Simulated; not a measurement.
Zincblende ZnSe, relaxed with r2SCAN. Space group F-43m (No. 216), cubic; a = 5.665 Å in the conventional setting, 22.72 Å³ an atom. Around Zn lie 4 Se at 2.45 Å; around Se lie 4 Zn at 2.45 Å.

The axes x, y and z are those of this cell:
```
CELL_PARAMETERS angstrom
0.00000 2.83242 2.83242
2.83242 0.00000 2.83242
2.83242 2.83242 0.00000
ATOMIC_POSITIONS crystal
Zn 0.00000 0.00000 0.00000
Se 0.25000 0.25000 0.25000
```

Unstrained: With PBE the gap is 1.294 eV and direct, at Γ. r2SCAN gives a direct gap of 1.869 eV at Γ. HSE06 gives a direct gap of 2.422 eV at Γ. Meshes: PBE 8×8×8, r2SCAN 8×8×8, HSE06 6×6×6. Strains are changes of length per length. After each strain the atoms were relaxed again with r2SCAN within the symmetry that the strain leaves, so tilts or polar shifts that break it weren't tested; points keep the names that they have in the unstrained zone. The values are computed, spin-unpolarised, and not measurements.

Question: Apply uniaxial -0.47 % along z, other directions held. How far does the gap move, against the unstrained cell?

Answer: PBE: the gap goes from 1.294 to 1.301 eV (+0.007 eV); with r2SCAN the top three valence levels at Γ, degenerate before, become 1+2 from the top over 18 meV. r2SCAN: the gap goes from 1.869 to 1.878 eV (+0.009 eV). HSE06: the gap goes from 2.422 to 2.431 eV (+0.009 eV). The r2SCAN energy rises by 0.2 meV an atom.

Question: One strain changed the r2SCAN stress by xx +15.39, yy +15.39, zz +15.39 GPa (compression positive) and the gap by +0.694 eV (PBE), +0.741 eV (r2SCAN), +0.765 eV (HSE06). Which kind of strain was it, and roughly how large?

Answer: Isotropic -5.31 % on every length. The pattern of the stress gives the kind; the size needs the stiffness, so it is an estimate.

Question: One strain changed the r2SCAN stress by xx +0.77, yy +0.77, zz +0.77, xy +0.32, xz +0.32, yz +0.32 GPa (compression positive) and the gap by +0.001 eV (PBE), +0.003 eV (r2SCAN), +0.003 eV (HSE06). Which kind of strain was it, and roughly how large?

Answer: Uniaxial -1.14 % along [111], other directions held. The pattern of the stress gives the kind; the size needs the stiffness, so it is an estimate.

The runs are scalar-relativistic, without spin-orbit coupling.

The meshes of the hybrids are coarse, so their gaps aren't converged to the digits shown.

The splittings at Γ are without spin-orbit coupling, which regroups them where it is of like size or larger.

Wall time of the runs with 2 atoms in the input: PBE single point (4 runs), 0.93 to 2.2 s each; r2SCAN single point (4 runs), 2 to 4.7 s each; HSE06 single point (4 runs), 26 to 90 s each. They ran on 4 threads of Intel Xeon at 2.5 GHz (Skylake/Cascade Lake), where recorded. Launch command of the longest: `dft run input.yaml --threads 4 --pin off --max-ram 4608MiB --backend cpu --events-out ev --progress --plain --runs-dir out`. This isn't a like-for-like benchmark. Some hosts were shared, so the times are rough. The program was a development build.
